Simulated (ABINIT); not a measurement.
**TaO2: projected density of states with LDA+U**

TaO2:

```
Ta O
1.0
     1.52804    0.88222    4.61985
    -1.52804    0.88222    4.61985
     0.00000   -1.76443    4.61985
Ta O
1 2
Direct
  0.00000 0.00000 0.00000
  0.25200 0.25200 0.25200
  0.74800 0.74800 0.74800
```

The cell was built by a generator and needn't be a form met in nature.

```json
{
 "Program": "ABINIT 10.8.3 (patched build)",
 "Task": "projected density of states",
 "Functional": "LDA",
 "Potentials or basis": "unnamed-code PAW PBE default generated set, frozen core",
 "Cutoff": "435 eV",
 "k mesh": "7 × 7 × 7",
 "Occupations": "gaussian, width 0.05 eV",
 "Spin": "collinear spin, ferromagnetic start",
 "Starting moments": "[1.0, 0.0, 0.0] μB",
 "Hubbard terms": "Ta d U = 8 eV",
 "Double counting (usepawu)": "1",
 "k mesh for the DOS": "10 × 10 × 10",
 "Fine-grid cutoff": "870.764 eV"
}
```

The pressure is 2.6 GPa and the largest force is 0.816 eV/Å. The band gap on the k mesh is none (metal or under the smearing width), the net moment is 1.00 μB per cell and the site moments are Ta +0.77; O +0.04 μB.

Forces in eV/Å, atoms in the order of the input:
```
Ta   0.000  0.000  0.000
O    0.000  0.000  0.816
O    0.000  0.000 -0.816
```

Stress tensor (GPa, compression positive):
```
 7.84  0.00  0.00
 0.00  7.84  0.00
 0.00  0.00 -7.86
```

Levels at points of the mesh, in eV from the Fermi level:
Spin up:
| k point | band 9 | band 10 | band 11 | band 12 | band 13 | band 14 | band 15 | band 16 | band 17 |
| --- | --- | --- | --- | --- | --- | --- | --- | --- | --- |
| (0.00, 0.00, 0.00) | -6.98 | -4.09 | -4.09 | -3.69 | -0.65 | -0.65 | 1.73 | 2.68 | 5.59 |
Spin down:
```csv
k point,band 10,band 11,band 12,band 13,band 14,band 15
"(0.00, 0.00, 0.00)",-3.99,-3.99,-3.57,2.05,2.17,2.17
```

States per cell in windows of 0.5 eV (zero at the Fermi level; states under -8 eV left out):
| from (eV) | up | down | Ta1 d | O2 p | O3 p | Ta1 p | Ta1 s | Ta1 f |
| --- | --- | --- | --- | --- | --- | --- | --- | --- |
| -8.0 | 0.48 | 0.44 | 0.14 | 0.23 | 0.23 | 0.01 | 0.08 | 0.01 |
| -7.5 | 0.53 | 0.48 | 0.15 | 0.27 | 0.27 | 0.03 | 0.05 | 0.01 |
| -7.0 | 0.77 | 0.93 | 0.31 | 0.50 | 0.50 | 0.06 | 0.04 | 0.01 |
| -6.5 | 0.76 | 1.01 | 0.33 | 0.56 | 0.56 | 0.05 | 0.02 | 0.01 |
| -6.0 | 0.63 | 0.46 | 0.12 | 0.36 | 0.36 | 0.05 | 0.01 | 0.02 |
| -5.5 | 0.80 | 0.57 | 0.14 | 0.47 | 0.47 | 0.06 | 0.01 | 0.03 |
| -5.0 | 0.69 | 0.99 | 0.11 | 0.61 | 0.61 | 0.08 | 0.01 | 0.05 |
| -4.5 | 0.66 | 0.77 | 0.03 | 0.56 | 0.56 | 0.05 | 0.00 | 0.05 |
| -4.0 | 0.12 | 0.25 | 0.00 | 0.15 | 0.15 | 0.01 | 0.00 | 0.02 |
| -3.5 | 0.00 | 0.00 | 0.00 | 0.00 | 0.00 | 0.00 | 0.00 | 0.00 |
| -3.0 | 0.00 | 0.00 | 0.00 | 0.00 | 0.00 | 0.00 | 0.00 | 0.00 |
| -2.5 | 0.00 | 0.00 | 0.00 | 0.00 | 0.00 | 0.00 | 0.00 | 0.00 |
| -2.0 | 0.00 | 0.00 | 0.00 | 0.00 | 0.00 | 0.00 | 0.00 | 0.00 |
| -1.5 | 0.01 | 0.00 | 0.01 | 0.00 | 0.00 | 0.00 | 0.00 | 0.00 |
| -1.0 | 0.40 | 0.00 | 0.24 | 0.04 | 0.04 | 0.00 | 0.01 | 0.00 |
| -0.5 | 0.48 | 0.00 | 0.28 | 0.06 | 0.06 | 0.00 | 0.01 | 0.01 |
| 0.0 | 0.28 | 0.00 | 0.18 | 0.03 | 0.03 | 0.00 | 0.00 | 0.00 |
| 0.5 | 0.24 | 0.10 | 0.23 | 0.02 | 0.02 | 0.00 | 0.00 | 0.00 |
| 1.0 | 0.37 | 0.34 | 0.47 | 0.06 | 0.06 | 0.00 | 0.00 | 0.01 |
| 1.5 | 0.22 | 0.46 | 0.45 | 0.05 | 0.05 | 0.00 | 0.00 | 0.01 |
| 2.0 | 0.19 | 0.15 | 0.21 | 0.02 | 0.02 | 0.00 | 0.01 | 0.00 |
| 2.5 | 0.70 | 0.45 | 0.78 | 0.08 | 0.08 | 0.00 | 0.01 | 0.01 |
| 3.0 | 0.20 | 0.44 | 0.39 | 0.05 | 0.05 | 0.00 | 0.01 | 0.01 |
| 3.5 | 0.10 | 0.46 | 0.30 | 0.04 | 0.04 | 0.00 | 0.02 | 0.01 |
| 4.0 | 0.15 | 0.56 | 0.40 | 0.04 | 0.04 | 0.01 | 0.02 | 0.01 |
| 4.5 | 0.23 | 0.39 | 0.33 | 0.03 | 0.03 | 0.01 | 0.02 | 0.01 |
| 5.0 | 0.49 | 0.24 | 0.33 | 0.05 | 0.05 | 0.02 | 0.03 | 0.01 |
| 5.5 | 0.69 | 0.41 | 0.59 | 0.08 | 0.08 | 0.02 | 0.02 | 0.01 |
| 6.0 | 0.59 | 0.73 | 0.78 | 0.11 | 0.11 | 0.02 | 0.02 | 0.01 |
| 6.5 | 0.20 | 0.62 | 0.44 | 0.08 | 0.08 | 0.02 | 0.02 | 0.01 |
| 7.0 | 0.21 | 0.21 | 0.13 | 0.05 | 0.05 | 0.03 | 0.02 | 0.01 |
| 7.5 | 0.16 | 0.20 | 0.09 | 0.04 | 0.04 | 0.03 | 0.02 | 0.01 |

Eigenvalues of the final occupation matrices:
| site | spin | trace | eigenvalues |
| --- | --- | --- | --- |
| atom 1 | 1 | 1.38 | 0.13 0.22 0.22 0.41 0.41 |
| atom 1 | 2 | 0.64 | 0.07 0.07 0.07 0.21 0.21 |

Wall time 18 min on 1 thread of Intel(R) Xeon(R) Processor @ 2.50GHz (Skylake/Cascade Lake) (shared host), peak memory 0.21 GiB.

Caveat: the PAW data sets were made with another functional, which shifts forces and pressure a little; the atomic spheres overlap. Spin-orbit coupling is left out, which matters for the levels of Ta.
